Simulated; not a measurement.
Method: DFT PBE, scalar-relativistic, plane waves, PAW. All cells share a 420 eV cutoff and Γ-centred k meshes spaced at most about 0.3 Å⁻¹ (about 0.25 or finer for metals, 2π included). No spin polarisation.

These are static total energies at zero pressure.

Two relaxed structures of Cd2Hg3O5:

A. Space group C2/m (No. 12), monoclinic, a = 11.352 Å, b = 3.409 Å, c = 8.449 Å, β = 118.4°. Cd has 6 O at 2.38–2.41 Å; around Hg on a site of symmetry m lie 6 O at 2.43–2.54 Å; Hg on a site of symmetry 2/m is surrounded by 6 O at 2.41–2.55 Å; O on a site of symmetry m is surrounded by 1 Cd at 2.41 Å and 5 Hg at 2.41–2.54 Å; around O on a second site of symmetry m lie 3 Cd at 2.38–2.39 Å and 3 Hg at 2.43–2.55 Å; 1 more site not described.

B. Space group I4/mmm (No. 139), tetragonal, a = 3.399 Å, c = 24.954 Å. Cd has 6 O at 2.37–2.42 Å; around Hg on a site of symmetry 4mm lie 6 O at 2.40–2.58 Å; Hg on a site of symmetry 4/mmm is surrounded by 4 O at 2.40 Å and 2 O at 2.62 Å; around O on a site of symmetry 4/mmm lie 4 Hg at 2.40 Å and 2 Hg at 2.58 Å; O on a site of symmetry 4mm has 4 Hg at 2.40 Å, 1 Cd at 2.42 Å and 1 Hg at 2.62 Å; 1 more site not described.

Question: Which form is favoured at zero pressure, and by what margin per atom?

Answer: They are level within the accuracy (1 meV/atom apart, with B the lower in these runs). A has Cd and Hg ordered on rock salt sites, space group C2/m (No. 12), 14.4 Å³/atom and no gap on its mesh; B has Cd and Hg ordered on rock salt sites, space group I4/mmm (No. 139), 14.4 Å³/atom and no gap. Both come from invented guesses.

The k mesh leaves some 4 meV/atom of noise in the energy of each metallic cell. These runs have no spin–orbit coupling, which can matter for Hg. Cells relaxed within their symmetry can be saddle points.
